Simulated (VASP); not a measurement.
CdTe (strained zincblende): a r²SCAN single-point calculation in VASP

INCAR

```
ISMEAR = 0
ENCUT = 520
LWAVE = .FALSE.
NSW = 0
METAGGA = R2SCAN
ALGO = Normal
NELM = 120
LREAL = .FALSE.
LCHARG = .FALSE.
LASPH = .TRUE.
PREC = Accurate
NBANDS = 16
SIGMA = 0.01
ISIF = 2
EDIFF = 1E-7
IBRION = -1
```

KPOINTS

```
KPOINTS created by Atomic Simulation Environment
0
Gamma
6 6 6
0 0 0
```

KPOINTS_OPT

```
special points
6
Reciprocal
0.0000000000 0.0000000000 0.0000000000 1
-0.5000000000 -0.5000000000 0.0000000000 1
-0.3750000000 -0.3750000000 0.2500000000 1
-0.3750000000 0.0000000000 0.3750000000 1
0.0000000000 0.0000000000 0.5000000000 1
-0.5000000000 -0.2500000000 0.2500000000 1
```

POSCAR

```
Cd Te
 1.0000000000000000
    -0.0403846286000000    3.2723700388000001    3.2723700388000001
     3.2723700388000001   -0.0403846286000000    3.2723700388000001
     3.2723700388000001    3.2723700388000001   -0.0403846286000000
 Cd  Te
   1   1
Cartesian
 -0.0078256816161634 -0.0078256816161634 -0.0078256816161634
  1.6339145438661644  1.6339145438661644  1.6339145438661644
```

VASP ran with the recommended PBE PAW datasets (18 valence electrons in the cell).

Command

```
mpirun -np 1 vasp_std
```

From OUTCAR

```
k-points           NKPTS =     32   k-points in BZ     NKDIM =     32   number of bands    NBANDS=     16

   NELECT =      18.0000    total number of electrons

   dimension x,y,z NGX =    36 NGY =   36 NGZ =   36
   dimension x,y,z NGXF=    72 NGYF=   72 NGZF=   72

  energy-cutoff  :      520.00
  volume of cell :       71.38
      direct lattice vectors                 reciprocal lattice vectors
    -0.040384629  3.272370039  3.272370039    -0.149994678  0.151868907  0.151868907
     3.272370039 -0.040384629  3.272370039     0.151868907 -0.149994678  0.151868907
     3.272370039  3.272370039 -0.040384629     0.151868907  0.151868907 -0.149994678

 k-points in reciprocal lattice and weights: KPOINTS created by Atomic Simulation Env
   0.00000000  0.00000000  0.00000000       0.005
   0.16666667  0.00000000 -0.00000000       0.028
   0.33333333 -0.00000000 -0.00000000       0.028
   0.50000000 -0.00000000 -0.00000000       0.014
   0.16666667  0.16666667 -0.00000000       0.028
   0.33333333  0.16666667 -0.00000000       0.056
   0.50000000  0.16666667 -0.00000000       0.056
  -0.33333333  0.16666667  0.00000000       0.056
   ...

 E-fermi :   1.8461

 k-point     1 :       0.0000    0.0000    0.0000
  band No.  band energies     occupation
      1      -9.5750      2.00000
      2      -6.7348      2.00000
      3      -6.7348      2.00000
      4      -6.7330      2.00000
      5      -6.4866      2.00000
      6      -6.4866      2.00000
      7       1.6487      2.00000
      8       1.6487      2.00000
      9       1.7362      2.00000
     10       2.7918      0.00000
     11       6.6860      0.00000
     12       6.6860      0.00000
     13       6.8553      0.00000
     14       9.5223      0.00000
     15      11.4251      0.00000
     16      11.4251      0.00000

 k-point     2 :       0.1667    0.0000   -0.0000
  band No.  band energies     occupation
      1      -9.4836      2.00000
      2      -6.7175      2.00000
      3      -6.7168      2.00000
      4      -6.6494      2.00000
      5      -6.4879      2.00000
      6      -6.4870      2.00000
      7       0.0381      2.00000
      8       1.4440      2.00000
      9       1.5215      2.00000
     10       3.8487      0.00000
     11       6.7598      0.00000
     12       7.0229      0.00000
     13       7.1471      0.00000
     14      10.5229      0.00000
     15      10.5367      0.00000
     16      10.6480      0.00000

 k-point     3 :       0.3333   -0.0000   -0.0000
  band No.  band energies     occupation
      1      -9.3020      2.00000
      2      -6.6877      2.00000
      3      -6.6865      2.00000
      4      -6.4854      2.00000
      5      -6.4827      2.00000
      6      -6.3806      2.00000
      7      -1.7564      2.00000
      8       1.0943      2.00000
      9       1.1675      2.00000
     10       3.9958      0.00000
     11       7.3276      0.00000
     12       7.3665      0.00000
     13       8.2155      0.00000
     14      10.1894      0.00000
     15      10.8873      0.00000
     16      11.1106      0.00000

 k-point     4 :       0.5000   -0.0000   -0.0000
  band No.  band energies     occupation
      1      -9.2135      2.00000
      2      -6.6760      2.00000
      3      -6.6738      2.00000
      4      -6.4810      2.00000
      5      -6.4772      2.00000
      6      -6.1570      2.00000
      7      -2.5568      2.00000
      8       0.9405      2.00000
      9       1.0117      2.00000
     10       3.8967      0.00000
     11       7.2983      0.00000
     12       7.3205      0.00000
     13       9.0468      0.00000
     14      10.6998      0.00000
     15      12.2842      0.00000
     16      12.5370      0.00000

 k-point     5 :       0.1667    0.1667   -0.0000
  band No.  band energies     occupation
      1      -9.4523      2.00000
      2      -6.6998      2.00000
      3      -6.6996      2.00000
      4      -6.6463      2.00000
      5      -6.4930      2.00000
      6      -6.4796      2.00000
      7       0.0533      2.00000
      8       1.0845      2.00000
      9       1.1628      2.00000
     10       4.4089      0.00000
     11       5.8297      0.00000
     12       7.6186      0.00000
     13       7.6946      0.00000
     14       9.2720      0.00000
     15      11.2717      0.00000
     16      11.6754      0.00000

 k-point     6 :       0.3333    0.1667   -0.0000
  band No.  band energies     occupation
      1      -9.3015      2.00000
      2      -6.6748      2.00000
      3      -6.6666      2.00000
      4      -6.5283      2.00000
      5      -6.4741      2.00000
      6      -6.4044      2.00000
      7      -1.3175      2.00000
      8       0.6261      2.00000
      9       0.7841      2.00000
     10       4.8672      0.00000
     11       6.0608      0.00000
     12       7.7913      0.00000
     13       8.2319      0.00000
     14       9.9660      0.00000
     15      11.8557      0.00000
     16      11.9056      0.00000

 k-point     7 :       0.5000    0.1667   -0.0000
  band No.  band energies     occupation
      1      -9.1856      2.00000
      2      -6.6597      2.00000
      3      -6.6519      2.00000
      4      -6.5013      2.00000
      5      -6.4752      2.00000
      6      -6.1303      2.00000
      7      -2.3567      2.00000
      8       0.1413      2.00000
      9       0.6995      2.00000
     10       4.8190      0.00000
     11       6.7525      0.00000
     12       8.0514      0.00000
     13       8.5378      0.00000
     14      10.9118      0.00000
     15      12.1037      0.00000
     16      12.5465      0.00000

 k-point     8 :      -0.3333    0.1667    0.0000
  band No.  band energies     occupation
      1      -9.2155      2.00000
      2      -6.6658      2.00000
      3      -6.6602      2.00000
      4      -6.4896      2.00000
      5      -6.4875      2.00000
      6      -6.2078      2.00000
      7      -2.1009      2.00000
      8       0.0084      2.00000
      9       0.9727      2.00000
     10       4.8795      0.00000
     11       7.0271      0.00000
     12       7.7616      0.00000
     13       8.3728      0.00000
     14      10.6423      0.00000
     15      11.2751      0.00000
     16      12.3866      0.00000

 k-point     9 :      -0.1667    0.1667    0.0000
  band No.  band energies     occupation
      1      -9.3634      2.00000
      2      -6.6979      2.00000
      3      -6.6829      2.00000
      4      -6.5248      2.00000
      5      -6.4938      2.00000
      6      -6.4646      2.00000
      7      -0.9166      2.00000
      8       0.5105      2.00000
      9       1.3874      2.00000
     10       4.6874      0.00000
     11       6.7830      0.00000
     12       7.3329      0.00000
     13       7.5555      0.00000
     14       9.8767      0.00000
     15      11.0612      0.00000
     16      11.8455      0.00000

 k-point    10 :       0.3333    0.3333   -0.0000
  band No.  band energies     occupation
      1      -9.2131      2.00000
      2      -6.6264      2.00000
      3      -6.6235      2.00000
      4      -6.5620      2.00000
      5      -6.4654      2.00000
      6      -6.2890      2.00000
      7      -1.6485      2.00000
      8       0.2321      2.00000
      9       0.3276      2.00000
     10       4.7464      0.00000
     11       5.1862      0.00000
     12       9.3399      0.00000
     13       9.5879      0.00000
     14       9.6611      0.00000
     15      12.3663      0.00000
     16      13.9960      0.00000

 k-point    11 :       0.5000    0.3333    0.0000
  band No.  band energies     occupation
      1      -9.1289      2.00000
      2      -6.6177      2.00000
      3      -6.6071      2.00000
      4      -6.5440      2.00000
      5      -6.4659      2.00000
      6      -6.0612      2.00000
      7      -2.2454      2.00000
      8      -0.3750      2.00000
      9       0.1994      2.00000
     10       4.9243      0.00000
     11       5.6099      0.00000
     12       9.0499      0.00000
     13       9.8099      0.00000
     14      11.1816      0.00000
     15      12.7799      0.00000
     16      13.5756      0.00000

 k-point    12 :      -0.3333    0.3333    0.0000
  band No.  band energies     occupation
      1      -9.1309      2.00000
      2      -6.6354      2.00000
      3      -6.6242      2.00000
      4      -6.5111      2.00000
      5      -6.4806      2.00000
      6      -6.0147      2.00000
      7      -2.2710      2.00000
      8      -0.7945      2.00000
      9       0.4866      2.00000
     10       5.1419      0.00000
     11       7.0067      0.00000
     12       8.9413      0.00000
     13       9.0500      0.00000
     14       9.6031      0.00000
     15      11.1583      0.00000
     16      14.2955      0.00000

 ...

  Total       -0.1718590     -0.1718590     -0.1718590      0.1076244      0.1076244      0.1076244
  in kB       -3.8574475     -3.8574475     -3.8574475      2.4156740      2.4156740      2.4156740
  external PRESSURE =      -3.8574475 kB  Pullay stress =       0.0000000 kB

 POSITION                                       TOTAL-FORCE (eV/Angst)
 -----------------------------------------------------------------------------------
      6.49653      6.49653      6.49653        -0.000221     -0.000221     -0.000221
      1.63391      1.63391      1.63391         0.000221      0.000221      0.000221
 -----------------------------------------------------------------------------------
    total drift:                                0.000634      0.000634      0.000634

  FREE ENERGIE OF THE ION-ELECTRON SYSTEM (eV)
  ---------------------------------------------------
  free  energy   TOTEN  =       -46.6386380801 eV

  energy  without entropy=      -46.6386380801  energy(sigma->0) =      -46.63863808
```

- gap between bands v and c: 1.06 eV
- least direct gap: 1.06 eV
- pressure: -0.4 GPa

Band v is the last that the valence electrons fill when counted band by band, and c is the next.

The run took about 2.4 min on one core of a shared host (Intel Xeon Platinum 8488C) and held 0.23 GiB at most.
